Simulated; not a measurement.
**B3SbP2 (ordering on zincblende) by several functionals**

All numbers come from a plane-wave code. No magnetic order and no zero-point or thermal motion; the cell was built from a prototype and may be hypothetical.

B3SbP2 as one 6-atom ordering (Imm2) on the zincblende lattice, relaxed with r2SCAN. It is orthorhombic, Imm2 (No. 44); conventional cell a = 3.362 Å, b = 10.096 Å, c = 4.782 Å, 13.53 Å³ an atom. P has 4 B at 1.96–2.01 Å; B has 3 P at 1.97–2.01 Å and 1 Sb at 2.27 Å; Sb has 4 B at 2.20–2.27 Å; B has 2 P at 1.96 Å and 2 Sb at 2.20 Å.

Relaxed lattice by functional, symmetry kept:

| functional | k mesh | a (Å) | b (Å) | c (Å) | volume (Å³/atom) |
| --- | --- | --- | --- | --- | --- |
| PBE | 8×8×8 | 3.371 | 10.126 | 4.797 | 13.65 |
| r2SCAN | 8×8×8 | 3.362 | 10.096 | 4.782 | 13.53 |

Gaps on the r2SCAN cell, each the least over its mesh and the special points:
```json
{"level": "PBE", "k mesh": "10×10×10", "gap (eV)": "0.59", "kind": "indirect", "edges": "Γ → G₀–X (0.60)", "least direct gap (eV)": "0.84"}
{"level": "PBE+SOC", "k mesh": "10×10×10", "gap (eV)": "0.59", "kind": "indirect", "edges": "Γ → G₀–X (0.60)", "least direct gap (eV)": "0.85"}
{"level": "r2SCAN", "k mesh": "10×10×10", "gap (eV)": "0.72", "kind": "indirect", "edges": "Γ → G₀–X (0.60)", "least direct gap (eV)": "0.99"}
{"level": "HSE06", "k mesh": "6×6×6", "gap (eV)": "1.18", "kind": "indirect", "edges": "Γ → G₀–X (0.60)", "least direct gap (eV)": "1.45"}
{"level": "PBE0", "k mesh": "6×6×6", "gap (eV)": "1.85", "kind": "indirect", "edges": "Γ → G₀–X (0.60)", "least direct gap (eV)": "2.14"}
```
PBE, PBE+SOC: smearing of 0.02 eV; the others have fixed occupations.
Wave cutoffs: 420 eV, 500 eV (r2SCAN).
Points off the special ones are mesh points or PBE's searched band edges, reused at the other levels.

HSE06 gives an indirect gap of 1.18 eV, from Γ to G₀–X (0.60 of the way from G₀); the least direct gap is 1.45 eV at G₀–X (0.90 of the way from G₀). Spin-orbit coupling changes the PBE gap by -0.003 eV, to 0.59 eV.

r2SCAN covers 22 % of the step from PBE to HSE06, while HSE06 needs about 9 times r2SCAN's rough cost (on a coarser mesh). Spin-orbit coupling moves the least or the direct gap by up to 0.01 eV, so it can be left out where a tenth of an eV counts. Among these functionals the gap stays indirect.

Only the levels marked +SOC include spin-orbit coupling.

Cost: 7 timed runs behind this (inputs of 6 atoms) needed 15 s to 3.9 min of wall time each (median 60 s), on 4 threads of Arm Neoverse V1. For example: PBE band structure, 15 s; r2SCAN single point, 22 s; PBE relaxation, 36 s; r2SCAN relaxation, 60 s; HSE06 single point, 3.7 min; PBE0 single point, 3.9 min. Launch command: `dft run input.yaml --threads 4 --pin off --max-ram 6451MiB --backend cpu --events-out ev --progress --plain --runs-dir out`. This isn't a like-for-like benchmark. The hosts were shared, and the program was a development build.
